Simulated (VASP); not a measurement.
CdSiN2:

```
CELL_PARAMETERS angstrom
1.56391 0.90292 5.72500
-1.56391 0.90292 5.72500
0.00000 -1.80584 5.72500
ATOMIC_POSITIONS crystal
Cd 0.99670 0.99670 0.99670
Si 0.49231 0.49231 0.49231
N 0.39799 0.39799 0.39799
N 0.86299 0.86299 0.86299
```

The cell was built by a generator and needn't be a form met in nature.

Base run:

* Program: VASP 6.6.1
* Functional: PBEsol
* Potentials or basis: VASP PAW PBE potentials, release 64 (Cd, Si, N)
* Cutoff: 520 eV
* k mesh: 8 × 8 × 8
* Occupations: fermi-dirac, width 0.02 eV
* Spin: no spin polarisation

Its results: band gap on the k mesh none (metal or under the smearing width); pressure 0.6 GPa; largest force 0.487 eV/Å.

Q: The run is repeated on the same cell with these changes: functional from PBEsol to PBE; further incar settings from ALGO = Normal; EDIFF = 1e-06; NBANDS = 21 to ALGO = Fast; EDIFF = 1e-06; NBANDS = 21. What comes out?

A: Band gap on the k mesh none (metal or under the smearing width); pressure 5.7 GPa; largest force 0.376 eV/Å.

Caveats: the PAW data sets were made with another functional, which shifts forces and pressure a little (some runs).

Wall-clock times with 4 atoms in the input: PBEsol single point, 1.9 min; PBE single point, 2.3 min. They ran on one MPI rank of Intel Xeon Platinum 8488C (Sapphire Rapids). Launch command: `mpirun -np 1 vasp_std > vasp.out`. The times give a sense of scale, and aren't a controlled comparison. The hosts were shared with other jobs, which can slow a run.
